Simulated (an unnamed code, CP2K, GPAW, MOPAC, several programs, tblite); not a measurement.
Many methods on one cell: BiOBr (PbFCl type)

BiOBr built on the PbFCl prototype, relaxed with r2SCAN+rVV10 in the unnamed code, was computed with several methods. The symmetry is P4/nmm (No. 129, tetragonal); conventional cell a = 3.919 Å, c = 8.159 Å, 20.89 Å³ an atom. Around O lie 4 Bi at 2.32 Å; around Bi lie 4 O at 2.32 Å and 4 Br at 3.18 Å; around Br lie 4 Bi at 3.18 Å. Simulation only: spin-unpolarised, and no claim that this is the phase found in nature.

```cif
data_structure
_symmetry_space_group_name_H-M 'P4/nmm:1'
_symmetry_Int_Tables_number 129
_cell_length_a 3.9193
_cell_length_b 3.9193
_cell_length_c 8.1587
_cell_angle_alpha 90.000
_cell_angle_beta 90.000
_cell_angle_gamma 90.000
_cell_volume 125.33
loop_
_atom_site_label
_atom_site_type_symbol
_atom_site_symmetry_multiplicity
_atom_site_Wyckoff_symbol
_atom_site_fract_x
_atom_site_fract_y
_atom_site_fract_z
_atom_site_occupancy
O1 O 2 a 0.50000 0.50000 0.00000 1
Bi1 Bi 2 c 0.50000 0.00000 0.84746 1
Br1 Br 2 c 0.50000 0.00000 0.34243 1
```

Gaps and times are for a single point on this cell; volume and bulk modulus come from each method's own relaxation or energy curve at fixed shape, which is too stiff where a cell has free coordinates or axes. Times are rough, from shared hosts (Arm Neoverse V1), and each method has its own mesh and cell size. A double dagger marks a value from a curve with shape and coordinates held. The energy curve of GFN1-xTB (tblite) is jagged, so its SCF state, and with it the gap, is in doubt. PM6 (MOPAC), PM7 (MOPAC), GFN1-xTB (tblite), GFN2-xTB (tblite) treat a cluster of cells at its zone centre, which samples few k points: where these miss a band edge, the gap comes out too large for that reason alone. Gaps from k meshes are read at a limited set of points (mesh, symmetry points, PBE's band edges), so each method's own least gap may be somewhat smaller. xTB and the PM methods were fitted mostly to molecules, and can miss a solid's gap by electronvolts. Minimal bases can be far off for gaps. Curves at held shape can't give the bulk modulus of a layered or molecular crystal, so none is listed. GLLB-SC's gap includes the derivative discontinuity. d marks a direct gap, i an indirect one (no mark: not told apart), a dash a value that wasn't computed or didn't pass its checks.

```
                              method              kind  gap (eV)  own volume (Å³/atom)  bulk modulus (GPa)  atoms computed  processor time
                   GFN1-xTB (tblite)     tight binding      2.37                     –                   –              54               –
light PBE (260 eV and a coarse mesh)  light plane-wave    2.11 i                     –                   –               6           1.8 s
                   GFN2-xTB (tblite)     tight binding      2.66                20.43‡                   –              54               –
                         PM6 (MOPAC)    semi-empirical      4.86                     –                   –              54               –
                         PM7 (MOPAC)    semi-empirical      3.71                20.32‡                   –              54               –
                                 PBE         semilocal    2.17 i                     –                   –               6            11 s
                      PBE/SZV (CP2K)       small basis    1.57 i                     –                   –               6               –
                              r2SCAN         semilocal    2.55 i                     –                   –               6            22 s
                     PBE/DZVP (CP2K)       small basis    2.10 i                22.37‡                   –               6               –
                      GLLB-SC (GPAW)   model potential      3.85                     –                   –               6               –
```

Against r2SCAN (2.55 eV) and with closed or daggered gaps left aside, the nearest gap at the points sampled is that of GFN2-xTB (tblite) (+0.11 eV) and the farthest that of PM6 (MOPAC) (+2.31 eV). r2SCAN is only a yardstick of convenience: semilocal gaps usually lie below measured ones, which GLLB-SC and hybrids aim to mend.

Spin-orbit coupling is left out; in compounds of Pb, Bi, Tl or Hg it can lower a gap by up to about 1 eV, split its edges or invert the bands.
